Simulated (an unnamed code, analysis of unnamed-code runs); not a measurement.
## V_S under the (100) surface of KS: energy against depth

Question: does neutral V_S prefer the (100) surface of KS or the inside, and by how much? The same defect is put at one site in each of several layers from the top towards the middle of one slab. Model: a cell of 48 host atoms with 1 S taken out.

Program: the unnamed code. Level of theory: plane-wave PAW DFT, PBEsol; a slab with vacuum, neutral defects. Results are calculated unless marked as measured.

## (1) Starting point

The cell holds 47 atoms: 24 K and 23 S. Its edges and angles: a = 11.692 Å, b = 8.513 Å, c = 26.000 Å, α = 90.0°, β = 90.0°, γ = 90.0°. It derives from KS (space group P-62m), repeated 2×1×1. Vacuum lies along c. Nearest the centre at fractional (0.410, 0.745, 0.725): S44 at 2.12 Å, K35 at 2.96 Å, K8 at 3.00 Å, K33 at 3.05 Å, K7 at 3.19 Å, S21 at 3.73 Å, K31 at 4.61 Å, K30 at 4.75 Å.

As a file:

```xyz
47
Lattice="0.0000 11.6923 0.0000 -8.5125 0.0000 0.0000 0.0000 0.0000 26.0000" Properties=species:S:1:pos:R:3
K    -3.3118    2.9268    9.4308
K    -7.8886    2.9258   11.9089
K    -8.2677    2.9313    6.9395
K    -0.4695    0.0047    9.5175
K    -4.8562    0.0084    7.1607
K    -5.0246    0.0032   11.5184
K    -7.5673    2.9291   16.5858
K    -4.0125    2.9251   19.0692
K    -3.6325    2.9268   14.1035
K    -4.7239    0.0004   16.4955
K    -0.7675    0.0033   14.4956
K    -0.5981    0.0001   18.8528
S    -2.0945    4.7891    7.1717
S    -2.0893    1.0653    7.1608
S    -2.1215    1.0714   11.9193
S    -2.1205    4.7824   11.9192
S    -6.3720    1.8639    9.2288
S    -6.3681    3.9889    9.2301
S    -6.3776    4.7807   14.0944
S    -6.3768    1.0715   14.0954
S    -6.3489    1.0621   18.8424
S    -2.1107    1.8632   16.7852
S    -2.1145    3.9884   16.7783
K    -3.3158    8.7723    9.4308
K    -7.8907    8.7744   11.9072
K    -8.2701    8.7772    6.9368
K    -0.4670    5.8514    9.5187
K    -4.8550    5.8538    7.1595
K    -5.0234    5.8506   11.5172
K    -7.5722    8.7749   16.5781
K    -4.0104    8.7699   19.0822
K    -3.6356    8.7733   14.1062
K    -4.7268    5.8514   16.4945
K    -0.7687    5.8508   14.4945
K    -0.5992    5.8460   18.8519
S    -2.0977   10.6337    7.1748
S    -2.0915    6.9130    7.1661
S    -2.1215    6.9204   11.9209
S    -2.1218   10.6260   11.9196
S    -6.3726    7.7117    9.2287
S    -6.3726    9.8365    9.2307
S    -6.3771   10.6255   14.0945
S    -6.3768    6.9184   14.0914
S    -6.3558    6.9197   18.8346
S    -6.3467   10.6303   18.8487
S    -2.1156    7.7081   16.7885
S    -2.1157    9.8327   16.7825
```

The cell's shortest repeat is 8.5 Å.

## (2) The clean slab

The slab is cut stoichiometric, symmetric and without a dipole, at the in-plane lattice of the database's bulk structure, and all its atoms relax. Miller indices refer to pymatgen's conventional standard cell, whose axes can be ordered otherwise than in the space-group symbol.

Contents of slab/input.yaml:

```yaml
crystal:
  lattice:
    - [0.0, 5.84614, 0.0]
    - [-8.512544, 0.0, 0.0]
    - [0.0, 0.0, 26.0]
  atoms:
    - { symbol: K, position: [0.5, 0.3921359, 0.3582292] }
    - { symbol: K, position: [0.5, 0.928932, 0.4596986] }
    - { symbol: K, position: [0.5, 0.928932, 0.2567599] }
    - { symbol: K, position: [0.0, 0.0571433, 0.3582292] }
    - { symbol: K, position: [0.0, 0.5964284, 0.2711414] }
    - { symbol: K, position: [0.0, 0.5964284, 0.4453171] }
    - { symbol: K, position: [0.5, 0.8921359, 0.6417708] }
    - { symbol: K, position: [0.5, 0.428932, 0.7432401] }
    - { symbol: K, position: [0.5, 0.428932, 0.5403014] }
    - { symbol: K, position: [0.0, 0.5571433, 0.6417708] }
    - { symbol: K, position: [0.0, 0.0964284, 0.5546829] }
    - { symbol: K, position: [0.0, 0.0964284, 0.7288586] }
    - { symbol: S, position: [0.8177608, 0.25, 0.2637154] }
    - { symbol: S, position: [0.1822392, 0.25, 0.2637154] }
    - { symbol: S, position: [0.1822392, 0.25, 0.4527431] }
    - { symbol: S, position: [0.8177608, 0.25, 0.4527431] }
    - { symbol: S, position: [0.3190239, 0.75, 0.3582292] }
    - { symbol: S, position: [0.6809761, 0.75, 0.3582292] }
    - { symbol: S, position: [0.8177608, 0.75, 0.5472569] }
    - { symbol: S, position: [0.1822392, 0.75, 0.5472569] }
    - { symbol: S, position: [0.1822392, 0.75, 0.7362846] }
    - { symbol: S, position: [0.8177608, 0.75, 0.7362846] }
    - { symbol: S, position: [0.3190239, 0.25, 0.6417708] }
    - { symbol: S, position: [0.6809761, 0.25, 0.6417708] }
basis:
  ecutwfc: 420
  xc_grid: 2
hamiltonian:
  xc: pbesol
kpoints:
  mp_grid: { grid: [4, 2, 1] }
scf:
  occupations: { method: fermi_dirac, width: 0.01 }
  max_iter: 80
relax:
  f_tol: 0.01
  max_steps: 100
  random_displacement: { amplitude: 0.03, seed: 6327 }
output:
  forces: true
  eigenvalues: true
```

Started as:

```console
$ dft run input.yaml --threads 4 --pin off --max-ram 15073MiB --backend cpu --events-out ev --progress --plain --runs-dir out
```

Numbers of over 12 decimals in the logs are rounded to 6 here.

What it wrote:

```text
[... repeated set-up lines and file paths are left out, and long positions are rounded to six places ...]
The last accepted step is kept in <dir> (removed where the run ends without a failure and the disk answers)
Engine: dft, aarch64-unknown-linux-gnu
Pseudopotentials: kind: paw
Pseudopotential: K, paw, valence charge 9, recommended cutoff 420 eV (normal), K.paw
Pseudopotential: S, paw, valence charge 6, recommended cutoff 420 eV (normal), S.paw
Functional definition: PBEsol
  exchange = pbesol_x
  correlation = pbesol_c
Crystal: 24 atoms, lattice volume = 1293.904 Å³
Basis set: ecut = 420 eV, 25317 PW (Γ), exchange–correlation on 80×120×360 points (8 copies of the dense FFT grid, shifted against one another)
Bands: 114, of which v1, the nominal top of the filled ones, is band 90 counted from 1 (89 counted from 0)
Symmetry: 1 space group operations
k-points: 6 of 8 (time reversal used)
Non-local potential: K, projectors of the file, l = 0: 3, l = 1: 2, l = 2: 2
Non-local potential: S, projectors of the file, l = 0: 2, l = 1: 2, l = 2: 2
PAW form: soft (Blöchl's): semilocal exchange-correlation on the pseudo side does not see the compensation charge
PAW frozen core: K, regenerated for the run's functional, and the local potential with it (the file was generated under x = pbe(κ = 0.804, μ = 0.219515), c = pbe(β = 0.066725))
PAW frozen core: S, regenerated for the run's functional, and the local potential with it (the file was generated under x = pbe(κ = 0.804, μ = 0.219515), c = pbe(β = 0.066725))
PAW one-centre angular grid: K, 110 points (default); XC on 64 Gauss nodes
PAW one-centre angular grid: S, 110 points (default); XC on 64 Gauss nodes
Initial density: superposition of atomic densities (neutral atoms: chi_scale 0, normalization atom), corrected by the library's trained network
Initial wavefunctions: pseudopotential atomic-orbital guess
Functional: x = pbesol(κ = 0.804, μ = 0.123457), c = pbesol(β = 0.046)
SCF iter   1: F=—  HF=-28831.199773 eV  |F-HF|=—  |Δ(HF+E_count)|=         —  Δρ=2.28e-3  dr2=1.34e-1  ethr=1.77e-3  ⟨swp⟩=7.3  Hψ=2928  notcnv=0  defer=22
preconditioner: auto → Resta (q_TF=auto, 1.964 Å⁻¹)  ε∞=2.1  [insulator: Δε(μ)=0.827 eV  Ē_g=12.250 eV  σ=0.010 eV  W_gap=1.00  n_scr=166 (ndim 8)  ℏωp=12.9 eV  f_vac=0.435  D(μ)=0.00/eV (n_scr^D=0)  ε∞_Penn≈2.1  vacuum switching on, ρ_ref=1.1e-2 e/Å³]
SCF iter   2: F=—  HF=-28831.171887 eV  |F-HF|=—  |Δ(HF+E_count)|=   2.79e-2  Δρ=9.99e-4  dr2=1.72e-2  ethr=7.44e-5  ⟨swp⟩=3.3  Hψ=1251  notcnv=0  defer=106
SCF iter   3: F=—  HF=-28831.172567 eV  |F-HF|=—  |Δ(HF+E_count)|=   6.81e-4  Δρ=3.16e-4  dr2=1.91e-3  ethr=9.54e-6  ⟨swp⟩=3.7  Hψ=961  notcnv=0  defer=106
[...]
E_nonlocal   = 505.515719
  E_hartree    = 29267.260599
  E_xc         = -2758.893723
  E_vxc        = -3017.137195  (∫ρ·V_xc dr)
  E_paw        = -16151.292445  (= ΣΔE_a)
  E_vpaw       = -412.350821  (= ΣTr[D̂ρ^β])
  E_aug_tail   = -0.000020  (compensation charges beyond the density's cutoff)
  E_ewald      = 17879.294191
  E_core_change = 2.038014  (= ΣΔE_core)
  E_smearing   = -0.000000  (= −TS)
  E_closure    = 0.000000  (closes the sum)
  Σ components = -28831.787533   (vs F -28831.787533, Δ=0.00e0)
--- Forces (eV/Å), atoms counted from 1 ---
  atom   1  K      0.00189764     0.00063644     0.00558034
  atom   2  K      0.00021026     0.00050250     0.00264540
  atom   3  K      0.00155278    -0.00002523     0.00414542
  atom   4  K     -0.00030477    -0.00135052     0.00593694
  atom   5  K      0.00317979     0.00002105     0.00203158
  atom   6  K      0.00018740    -0.00007953     0.00013352
  atom   7  K      0.00176119     0.00043324    -0.00560054
  atom   8  K      0.00149890    -0.00049020    -0.00416175
[...]
atom  21  S     -0.00130838    -0.00144926     0.00329784
  atom  22  S     -0.00330941     0.00130095     0.00099779
  atom  23  S     -0.00160233    -0.00093009     0.00109999
  atom  24  S     -0.00127776     0.00121466     0.00167065
  max |Σ_I F_I| component: 5.86e-6 eV/Å
--- Band table (eV; the first three rows and the last of 6) ---
  k-point 0: bands = ["-29.4438", "-29.4437", "-29.4367", "-29.4367", [... 106 left out ...] "5.1784", "5.3482", "5.4077", "5.4965"]
  k-point 1: bands = ["-29.4437", "-29.4436", "-29.4368", "-29.4368", [... 106 left out ...] "5.0120", "5.0120", "5.5472", "5.5472"]
  [... further k-points left out ...]
--- Relaxed structure (5 steps of the walk, 5 accepted, 0 SCFs on fresh bases) ---
  F+E_penalty+E_count = -28831.78753338 eV   max|allowed force component| = 5.937e-3 eV/Å
  atoms:
    - { symbol: K, position: [0.500730, 0.389534, 0.362583] }
    - { symbol: K, position: [0.500640, 0.926890, 0.457906] }
    - { symbol: K, position: [0.500644, 0.971324, 0.266652] }
    - { symbol: K, position: [0.000786, 0.055093, 0.365973] }
    - { symbol: K, position: [0.000578, 0.570419, 0.275288] }
    - { symbol: K, position: [0.000692, 0.590208, 0.443006] }
    - { symbol: K, position: [0.500807, 0.889463, 0.637934] }
    - { symbol: K, position: [0.500575, 0.471244, 0.733865] }
    - { symbol: K, position: [0.500694, 0.426856, 0.542610] }
    - { symbol: K, position: [0.000595, 0.555034, 0.634539] }
    - { symbol: K, position: [0.000712, 0.090181, 0.557505] }
    - { symbol: K, position: [0.000378, 0.070339, 0.725218] }
    - { symbol: S, position: [0.819159, 0.245700, 0.275568] }
    - { symbol: S, position: [0.182452, 0.245898, 0.275667] }
    - { symbol: S, position: [0.183515, 0.249191, 0.458456] }
    - { symbol: S, position: [0.817865, 0.249201, 0.458432] }
    - { symbol: S, position: [0.318937, 0.748369, 0.354914] }
    - { symbol: S, position: [0.682355, 0.748391, 0.354905] }
    - { symbol: S, position: [0.817866, 0.749176, 0.542073] }
    - { symbol: S, position: [0.183518, 0.749171, 0.542069] }
    - { symbol: S, position: [0.182539, 0.745923, 0.724789] }
    - { symbol: S, position: [0.819247, 0.745521, 0.725012] }
    - { symbol: S, position: [0.318848, 0.248302, 0.645624] }
    - { symbol: S, position: [0.682265, 0.248334, 0.645582] }
[key lines of the parts left out:]
SCF converged after 8 iterations
Free energy (F): -28831.787533 eV
Fermi energy:    1.427736 eV
```

The job ended after 2.1 min (4 threads of Arm Neoverse V1, shared host; peak memory 2.5 GiB).

The steps of the relaxation:

```
step  energy less that of the first step (eV)  largest force component (eV/Å)
   1                                   0.0000                          0.6833
   2                                  -0.4377                          0.3802
   3                                  -0.5930                          0.0978
   4                                  -0.6129                          0.0303
   5                                  -0.6146                          0.0059
```

The atoms that moved most (Å, from the sites as typed, ahead of the random displacement, the mean shift of all atoms taken out):

```
atom      dx      dy      dz  length
  K3  -0.368   0.000   0.251   0.445
  K8  -0.367  -0.001  -0.250   0.445
 S21   0.028  -0.002  -0.306   0.307
 S14   0.028  -0.003   0.304   0.305
 S13   0.029   0.004   0.301   0.303
 S22   0.031   0.005  -0.300   0.301
 K12   0.215  -0.002  -0.101   0.238
  K5   0.214  -0.001   0.101   0.237
```

The relaxed structure:

```
K S
1.0
     0.00000    5.84614    0.00000
    -8.51254    0.00000    0.00000
     0.00000    0.00000   26.00000
K S
12 12
Direct
  0.50073 0.38953 0.36258
  0.50064 0.92689 0.45791
  0.50064 0.97132 0.26665
  0.00079 0.05509 0.36597
  0.00058 0.57042 0.27529
  0.00069 0.59021 0.44301
  0.50081 0.88946 0.63793
  0.50057 0.47124 0.73386
  0.50069 0.42686 0.54261
  0.00059 0.55503 0.63454
  0.00071 0.09018 0.55751
  0.00038 0.07034 0.72522
  0.81916 0.24570 0.27557
  0.18245 0.24590 0.27567
  0.18351 0.24919 0.45846
  0.81787 0.24920 0.45843
  0.31894 0.74837 0.35491
  0.68236 0.74839 0.35490
  0.81787 0.74918 0.54207
  0.18352 0.74917 0.54207
  0.18254 0.74592 0.72479
  0.81925 0.74552 0.72501
  0.31885 0.24830 0.64562
  0.68227 0.24833 0.64558
```

With the common shift taken out, atoms move by up to 0.45 Å from the bulk-cut sites, and by up to 0.31 Å along the normal.

On a dense mesh the slab's energy differs by under 1 meV an atom, so the sampling is kept; the layers are compared at one sampling, where most of this error should cancel, which was not tested.

## (3) Does the supercell reconstruct?

The clean supercell is relaxed from displaced atoms, since a reconstruction that only the larger cell allows would otherwise be counted to the defect.

Contents of pristine.relax/input.yaml:

```yaml
crystal:
  lattice:
    - [0.0, 11.69228, 0.0]
    - [-8.512544, 0.0, 0.0]
    - [0.0, 0.0, 26.0]
  atoms:
    - { symbol: K, position: [0.25036499, 0.38953426, 0.36258258] }
    - { symbol: K, position: [0.2503202, 0.92689017, 0.45790617] }
    - { symbol: K, position: [0.2503218, 0.97132374, 0.26665192] }
    - { symbol: K, position: [0.00039317, 0.05509292, 0.36597264] }
[... 38 atom lines left out ...]
    - { symbol: S, position: [0.90893303, 0.74917593, 0.5420731] }
    - { symbol: S, position: [0.59175906, 0.74917097, 0.54206948] }
    - { symbol: S, position: [0.59126969, 0.74592253, 0.72478939] }
    - { symbol: S, position: [0.90962339, 0.74552058, 0.72501158] }
    - { symbol: S, position: [0.65942378, 0.24830247, 0.6456236] }
    - { symbol: S, position: [0.84113258, 0.24833437, 0.64558187] }
basis:
  ecutwfc: 420
  xc_grid: 2
hamiltonian:
  xc: pbesol
kpoints:
  mp_grid: { grid: [2, 2, 1] }
scf:
  occupations: { method: fermi_dirac, width: 0.01 }
  max_iter: 100
output:
  forces: true
relax:
  f_tol: 0.015
  max_steps: 80
  random_displacement: { amplitude: 0.05, seed: 6336 }
```

What it wrote:

```text
[...]
Crystal: 48 atoms, lattice volume = 2587.807 Å³
Basis set: ecut = 420 eV, 50629 PW (Γ), exchange–correlation on 160×120×360 points (8 copies of the dense FFT grid, shifted against one another)
Bands: 228, of which v1, the nominal top of the filled ones, is band 180 counted from 1 (179 counted from 0)
Symmetry: 1 space group operations
k-points: 4
[...]
SCF iter   1: F=—  HF=-57663.377195 eV  |F-HF|=—  |Δ(HF+E_count)|=         —  Δρ=2.29e-3  dr2=2.76e-1  ethr=1.77e-3  ⟨swp⟩=7.2  Hψ=3847  notcnv=0  defer=53
[...]
SCF iter   7: F=-57663.315263 eV  HF=-57663.315262 eV  |F-HF|=4.16e-7  |Δ(HF+E_count)|=   5.66e-6  Δρ=4.50e-6  dr2=6.89e-7  ethr=1.56e-9  ⟨swp⟩=3.5  Hψ=2288  notcnv=0
SCF 1 converged in 7 iterations: F = -57663.315263 eV  dr2 = 6.89e-7
[...]
- { symbol: K, position: [0.250319, 0.889827, 0.637899] }
    - { symbol: K, position: [0.249970, 0.472232, 0.733416] }
[...]
- { symbol: S, position: [0.409394, 0.246926, 0.275818] }
    - { symbol: S, position: [0.090912, 0.246318, 0.275400] }
    - { symbol: S, position: [0.091429, 0.250091, 0.458419] }
    - { symbol: S, position: [0.408821, 0.249972, 0.458416] }
    - { symbol: S, position: [0.159212, 0.749417, 0.354939] }
    - { symbol: S, position: [0.340954, 0.748956, 0.354990] }
    - { symbol: S, position: [0.408678, 0.750071, 0.542078] }
    - { symbol: S, position: [0.091441, 0.749979, 0.542115] }
[...]
- { symbol: K, position: [0.750150, 0.427959, 0.542529] }
    - { symbol: K, position: [0.500249, 0.556153, 0.634386] }
    - { symbol: K, position: [0.500201, 0.091175, 0.557465] }
    - { symbol: K, position: [0.499790, 0.071264, 0.725057] }
[...]
- { symbol: S, position: [0.591620, 0.747512, 0.724393] }
    - { symbol: S, position: [0.908973, 0.746441, 0.724936] }
    - { symbol: S, position: [0.659044, 0.249400, 0.645697] }
    - { symbol: S, position: [0.840758, 0.249419, 0.645464] }
[key lines of the parts left out:]
SCF converged after 4 iterations
Free energy (F): -57663.574913 eV
Fermi energy:    1.422770 eV
```

Wall time 2.4 min (4 threads); peak memory 9.6 GiB.

Atoms end at most 0.01 Å from the small cell's positions, so the small cell's structure is at least a local minimum.

(Continued in part 2 of 2.)

[Logs are printed without paths, hosts, clocks, repeated set-up lines and the standing remarks that a program may print on its own settings, such as how far it seeks lower states.]

[Hosts, paths, dates, database ids (printed as entryN), source tags and the programs' standing remarks are cut or masked in the printed files.]

[Maps of the electrostatic potential energy from the unnamed code leave out the sawtooth potential of an applied field or a dipole correction, so their vacuum need not be flat.]
